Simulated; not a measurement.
# FeCl2, 3 atoms: a single-point run on CPU cores

The task is the ground state of FeCl2 in a cell of 3 atoms at the typed geometry. How long does it take, and what comes out?

Computed with a development build (DFT, PBE+U, PAW, task scf, unless a step's input says otherwise).

### Step 1. The system as given

Symmetry: P-3m1, No. 164, trigonal system. Conventional cell: a = 3.600 Å, b = 3.600 Å, c = 5.850 Å, α = 90.00°, β = 90.00°, γ = 120.00°. Around Fe (site symmetry -3m) lie 6 Cl at 2.54 Å. Cl (site symmetry 3m) is surrounded by 3 Fe at 2.54 Å.

Coordinates:

```
CELL_PARAMETERS angstrom
3.60000 0.00000 0.00000
-1.80000 3.11769 0.00000
0.00000 0.00000 5.85000
ATOMIC_POSITIONS crystal
Fe 0.00000 0.00000 0.00000
Cl 0.33333 0.66667 0.25000
Cl 0.66667 0.33333 0.75000
```

### Step 2. The run

input.yaml

```yaml
crystal:
  lattice: [[3.6,0,0],[-1.8,3.1176915,0],[0,0,5.85]]
  atoms:
    - { symbol: Fe, position: [0, 0, 0], spin: 4.0 }
    - { symbol: Cl, position: [0.333333333, 0.666666667, 0.25], spin: 0 }
    - { symbol: Cl, position: [0.666666667, 0.333333333, 0.75], spin: 0 }
kpoints: { mp_grid: { grid: [5, 5, 3] } }
hamiltonian: { xc: pbe, pseudopotentials: { kind: paw, source: dft }, hubbard: [{ species: Fe, l: d, u_eff: 4.0 }] }
magnetization: { spin_polarized: true }
scf: { occupations: { method: fermi_dirac, width: 0.05 eV } }
checkpoint: { write: <dir> }
```

Started as:

```
$ dft run input.yaml --threads 11 --backend cpu --progress --events-out ev
```

The file ev holds the program's event stream: a line an event, wall_s in seconds from launch. Shown abridged and rounded, without the events on hardware, phases and memory, routine notices, empty fields, tables of k points and occupations, and bookkeeping fields. The stream was stored slimmed: long arrays are kept only as their count, sum of squares and largest size, and of events that repeat many times not all were kept.

ev:

```text
{"event":"step_started","wall_s":0.208,"data":{"kind":"scf"}}
{"event":"scf_started","wall_s":0.296,"data":{"index":0,"role":"production"}}
{"event":"scf_iter","wall_s":0.578,"data":{"iter":1,"output_side_evaluated":false,"harris_foulkes_ev":-6653.051568,"e_count_term_ev":0.0,"delta":0.343083,"dr2_ev":156.007962,"dr2_mag_ev":13.586149,"dr2_mag_gated":true,"dr2_onsite_ev":7.345117,"dr2_onsite_gated":true,"dr2_pauli_tau_gated":false,"ethr_ev":0.1,"mixer_reset":false,"mag_mub":0.654171,"minority_exchange_residual_ev":0.0,"beta_mag":0.3,"m_abs_mub":0.73572}}
{"event":"scf_iter","wall_s":0.759,"data":{"iter":2,"output_side_evaluated":false,"harris_foulkes_ev":-6644.958368,"e_count_term_ev":0.0,"abs_delta_harris_foulkes_plus_count_term_ev":8.093201,"delta":0.08975,"dr2_ev":9.270286,"dr2_mag_ev":0.747947,"dr2_mag_gated":true,"dr2_onsite_ev":1.686367,"dr2_onsite_gated":true,"dr2_pauli_tau_gated":false,"band_drift_ev":11.907374,"ethr_ev":0.1,"mixer_reset":false,"mag_mub":4.000108,"minority_exchange_residual_ev":0.0,"beta_mag":1.0,"m_abs_mub":4.010404}}
{"event":"scf_iter","wall_s":0.966,"data":{"iter":3,"output_side_evaluated":false,"harris_foulkes_ev":-6642.097967,"e_count_term_ev":0.0,"abs_delta_harris_foulkes_plus_count_term_ev":2.860401,"delta":0.03475,"dr2_ev":1.557312,"dr2_mag_ev":0.04898,"dr2_mag_gated":true,"dr2_onsite_ev":0.802592,"dr2_onsite_gated":true,"dr2_pauli_tau_gated":false,"band_drift_ev":3.57554,"ethr_ev":0.0309,"mixer_reset":false,"mag_mub":4.0,"minority_exchange_residual_ev":0.0,"beta_mag":1.0,"m_abs_mub":4.022462,"period2_ratio":0.706776}}
{"event":"scf_iter","wall_s":1.298,"data":{"iter":4,"output_side_evaluated":false,"harris_foulkes_ev":-6641.797131,"e_count_term_ev":0.0,"abs_delta_harris_foulkes_plus_count_term_ev":0.300836,"delta":0.01245,"dr2_ev":0.569361,"dr2_mag_ev":0.01425,"dr2_mag_gated":true,"dr2_onsite_ev":0.436009,"dr2_onsite_gated":true,"dr2_pauli_tau_gated":false,"band_drift_ev":1.776632,"ethr_ev":0.005191,"mixer_reset":true,"mag_mub":4.0,"minority_exchange_residual_ev":0.0,"beta_mag":0.3,"m_abs_mub":4.013453}}
{"event":"scf_iter","wall_s":1.555,"data":{"iter":5,"output_side_evaluated":false,"harris_foulkes_ev":-6641.892773,"e_count_term_ev":0.0,"abs_delta_harris_foulkes_plus_count_term_ev":0.09564,"delta":0.00997,"dr2_ev":0.370585,"dr2_mag_ev":0.01029,"dr2_mag_gated":true,"dr2_onsite_ev":0.248384,"dr2_onsite_gated":true,"dr2_pauli_tau_gated":false,"band_drift_ev":0.233628,"ethr_ev":0.001898,"mixer_reset":false,"mag_mub":4.0,"minority_exchange_residual_ev":0.0,"beta_mag":0.65,"m_abs_mub":4.014803}}
{"event":"scf_iter","wall_s":1.829,"data":{"iter":6,"output_side_evaluated":false,"harris_foulkes_ev":-6642.022055,"e_count_term_ev":0.0,"abs_delta_harris_foulkes_plus_count_term_ev":0.129283,"delta":0.004509,"dr2_ev":0.07936,"dr2_mag_ev":0.00239,"dr2_mag_gated":true,"dr2_onsite_ev":0.01032,"dr2_onsite_gated":true,"dr2_pauli_tau_gated":false,"band_drift_ev":0.31325,"ethr_ev":0.001235,"mixer_reset":false,"mag_mub":4.0,"minority_exchange_residual_ev":0.0,"beta_mag":0.704713,"m_abs_mub":4.012907,"period2_ratio":1.417258}}
{"event":"scf_iter","wall_s":1.987,"data":{"iter":7,"output_side_evaluated":false,"harris_foulkes_ev":-6642.020652,"e_count_term_ev":0.0,"abs_delta_harris_foulkes_plus_count_term_ev":0.001404,"delta":0.00322,"dr2_ev":0.02433,"dr2_mag_ev":0.001094,"dr2_mag_gated":true,"dr2_onsite_ev":0.00487,"dr2_onsite_gated":true,"dr2_pauli_tau_gated":false,"band_drift_ev":0.438813,"ethr_ev":0.0002645,"mixer_reset":false,"mag_mub":4.0,"minority_exchange_residual_ev":0.0,"beta_mag":0.852356,"m_abs_mub":4.013808,"period2_ratio":1.003392}}
{"event":"scf_iter","wall_s":2.097,"data":{"iter":8,"output_side_evaluated":false,"harris_foulkes_ev":-6642.026973,"e_count_term_ev":0.0,"abs_delta_harris_foulkes_plus_count_term_ev":0.006322,"delta":0.001962,"dr2_ev":0.012,"dr2_mag_ev":0.0003834,"dr2_mag_gated":true,"dr2_onsite_ev":0.001838,"dr2_onsite_gated":true,"dr2_pauli_tau_gated":false,"band_drift_ev":0.18136,"ethr_ev":8.109e-05,"mixer_reset":false,"mag_mub":4.0,"minority_exchange_residual_ev":0.0,"beta_mag":0.79409,"m_abs_mub":4.012166,"period2_ratio":0.218038}}
{"event":"scf_iter","wall_s":2.340,"data":{"iter":9,"output_side_evaluated":false,"harris_foulkes_ev":-6642.028423,"e_count_term_ev":0.0,"abs_delta_harris_foulkes_plus_count_term_ev":0.00145,"delta":0.0004699,"dr2_ev":0.0003611,"dr2_mag_ev":3.506e-05,"dr2_mag_gated":true,"dr2_onsite_ev":0.0001646,"dr2_onsite_gated":true,"dr2_pauli_tau_gated":false,"band_drift_ev":0.217521,"ethr_ev":1.297e-06,"mixer_reset":false,"mag_mub":4.0,"minority_exchange_residual_ev":0.0,"beta_mag":0.897045,"m_abs_mub":4.012097,"period2_ratio":0.479834}}
{"event":"scf_iter","wall_s":2.496,"data":{"iter":10,"output_side_evaluated":false,"harris_foulkes_ev":-6642.029041,"e_count_term_ev":0.0,"abs_delta_harris_foulkes_plus_count_term_ev":0.0006174,"delta":0.0002192,"dr2_ev":6.912e-05,"dr2_mag_ev":3.464e-06,"dr2_mag_gated":true,"dr2_onsite_ev":1.117e-05,"dr2_onsite_gated":true,"dr2_pauli_tau_gated":false,"band_drift_ev":0.01884,"ethr_ev":1.204e-06,"mixer_reset":false,"mag_mub":4.0,"minority_exchange_residual_ev":0.0,"beta_mag":0.895472,"m_abs_mub":4.012091,"period2_ratio":0.912103}}
{"event":"scf_iter","wall_s":2.677,"data":{"iter":11,"output_side_evaluated":false,"harris_foulkes_ev":-6642.029067,"e_count_term_ev":0.0,"abs_delta_harris_foulkes_plus_count_term_ev":2.616e-05,"delta":6.385e-05,"dr2_ev":6.937e-06,"dr2_mag_ev":5.383e-07,"dr2_mag_gated":true,"dr2_onsite_ev":1.756e-06,"dr2_onsite_gated":true,"dr2_pauli_tau_gated":false,"band_drift_ev":0.01613,"ethr_ev":2.304e-07,"mixer_reset":false,"mag_mub":4.0,"minority_exchange_residual_ev":0.0,"beta_mag":0.947736,"m_abs_mub":4.01215,"period2_ratio":0.832954}}
{"event":"scf_iter","wall_s":2.829,"data":{"iter":12,"output_side_evaluated":false,"harris_foulkes_ev":-6642.029075,"e_count_term_ev":0.0,"abs_delta_harris_foulkes_plus_count_term_ev":8.562e-06,"delta":1.622e-05,"dr2_ev":7.941e-07,"dr2_mag_ev":5.44e-08,"dr2_mag_gated":true,"dr2_onsite_ev":7.849e-08,"dr2_onsite_gated":true,"dr2_pauli_tau_gated":false,"band_drift_ev":0.003973,"ethr_ev":2.312e-08,"mixer_reset":false,"mag_mub":4.0,"minority_exchange_residual_ev":0.0,"beta_mag":0.973868,"m_abs_mub":4.012162,"period2_ratio":1.331537}}
{"event":"scf_iter","wall_s":3.431,"data":{"iter":13,"free_energy_ev":-6642.029076,"output_side_evaluated":true,"harris_foulkes_ev":-6642.029076,"e_count_term_ev":0.0,"abs_delta_harris_foulkes_plus_count_term_ev":4.01e-07,"delta":5.823e-06,"dr2_ev":7.631e-08,"dr2_mag_ev":4.631e-09,"dr2_mag_gated":true,"dr2_onsite_ev":1.754e-08,"dr2_onsite_gated":true,"dr2_pauli_tau_gated":false,"band_drift_ev":0.0004168,"ethr_ev":2.647e-09,"mixer_reset":false,"mag_mub":4.0,"minority_exchange_residual_ev":0.0,"m_abs_mub":4.012161}}
{"event":"scf_done","wall_s":3.432,"data":{"n_iterations":13,"n_hpsi":21076,"n_hpsi_bands":4082,"free_energy_ev":-6642.029076,"lagrangian_ev":-6642.029076,"components":{"e_band":-457.227374,"e_kinetic":914.498477,"e_local":-4747.867932,"e_nonlocal":612.250888,"e_hartree":1638.797274,"e_xc":-388.878093,"e_vxc":-434.564805,"e_exx":0.0,"e_hubbard":1.41197,"e_vhub":-9.760452,"e_paw":-2537.702943,"e_vpaw":-69.39364,"e_augmentation_tail":2.439e-05,"e_vtau":0.0,"e_constraint_dc":0.0,"e_ewald":-2134.50834,"e_disp":0.0,"e_smearing":-0.0304,"e_veff_alias":-1e-11,"e_penalty":0.0},"n_electrons":30.0,"spin_occupation_sums":[17.0,13.0],"spin_contamination":0.01132,"fermi_energy_ev":5.60438,"magnetization_mub":4.0,"absolute_magnetization_mub":4.012161,"site_moments_mub":[3.61169,0.105936,0.105936],"missing_band_search":"by_band_table","greatest_one_centre_occupation":{"electrons":0.996313,"limit":2.0,"site":0,"element":"Fe","l":0},"post_processed":false,"stopped_at_budget":false,"ns_held":false,"mixing_algorithm":"MSR1","hubbard":{"n_bare":[[4.954564,4.633592]]},"dielectric_reading":{"verdict":"not_negative","readings":[{"re":0.580905,"abs_im":0.0,"n_memories":5},{"re":0.553264,"abs_im":0.0,"n_memories":6},{"re":0.500283,"abs_im":0.0,"n_memories":7},{"re":0.495423,"abs_im":0.0,"n_memories":7}],"read_at":"this_close"}}}
{"event":"scf_started","wall_s":3.852,"data":{"index":1,"role":"production"}}
[... left out: 19 scf_iter, 3 scf_done, 2 scf_started ...]
{"event":"scf_started","wall_s":39.602,"data":{"index":4,"role":"production"}}
[... left out: 4 scf_iter ...]
{"event":"scf_done","wall_s":46.220,"data":{"n_iterations":4,"n_hpsi":48128,"n_hpsi_bands":0,"free_energy_ev":-6642.833079,"lagrangian_ev":-6642.833079,"components":{"e_band":-459.409832,"e_kinetic":914.816162,"e_local":-4747.236791,"e_nonlocal":612.315246,"e_hartree":1638.205153,"e_xc":-389.197963,"e_vxc":-434.956282,"e_exx":0.0,"e_hubbard":0.527389,"e_vhub":-11.450793,"e_paw":-2537.753959,"e_vpaw":-69.307089,"e_augmentation_tail":2.439e-05,"e_vtau":0.0,"e_constraint_dc":0.0,"e_ewald":-2134.50834,"e_disp":0.0,"e_smearing":0.0,"e_veff_alias":-1e-11,"e_penalty":0.0},"n_electrons":30.0,"spin_occupation_sums":[17.0,13.0],"spin_contamination":0.0064,"fermi_energy_ev":5.753983,"magnetization_mub":4.0,"absolute_magnetization_mub":4.005907,"site_moments_mub":[3.628859,0.0851,0.0851],"n_hpsi_outside_levels":1254,"missing_band_search":"none_missing","greatest_one_centre_occupation":{"electrons":0.996303,"limit":2.0,"site":0,"element":"Fe","l":0},"post_processed":false,"stopped_at_budget":false,"ns_held":false,"mixing_algorithm":"MSR1","hubbard":{"n_bare":[[4.990961,1.261828]]},"dielectric_reading":{"why":"minimisation_gave_no_reading"}}}
{"event":"finished","wall_s":46.223,"data":{"n_iterations":2,"converged":true,"free_energy_ev":-6642.833079,"memory":{"peak_rss_gib":1.101685}}}
{"event":"step_finished","wall_s":46.281,"data":{"kind":"scf"}}
```

Run time: 46 s. Hardware: 11 threads of Arm Neoverse V2 (Grace), shared host; peak memory 1.1 GiB. 

### Step 3. Read from the stream

Residual in the first SCF:

(pass, log10 dr2): (1, 2.2), (2, 1.0), (3, 0.2), (4, -0.2), (5, -0.4), (6, -1.1), (7, -1.6), (8, -1.9), (9, -3.4), (10, -4.2), (11, -5.2), (12, -6.1), (13, -7.1)

The clock, by part of the run:

| stage | seconds | share (%) |
| --- | --- | --- |
| start-up | 0.3 | 1 |
| first SCF | 3.1 | 7 |
| all after it | 43 | 93 |

### Step 4. Summary of results

| quantity | value |
| --- | --- |
| time per pass of the first SCF | 0.24 s |
| free energy | -6642.8331 eV (-2214.2777 eV/atom) |
| electrons solved for | 30 |
| SCF passes in all | 36 |
| total and absolute magnetisation | 4.00, 4.01 μB |
| site moments | Fe +3.63, Cl +0.09 μB |
| wall time | 46 s (11 threads of Arm Neoverse V2 (Grace), shared host) |

**Reading.** Of the time up to the last event, 93 % went to the work after the first SCF. The state found has moments that add up almost wholly. Another start could end lower. With one magnetic atom in the cell no antiparallel order can form.
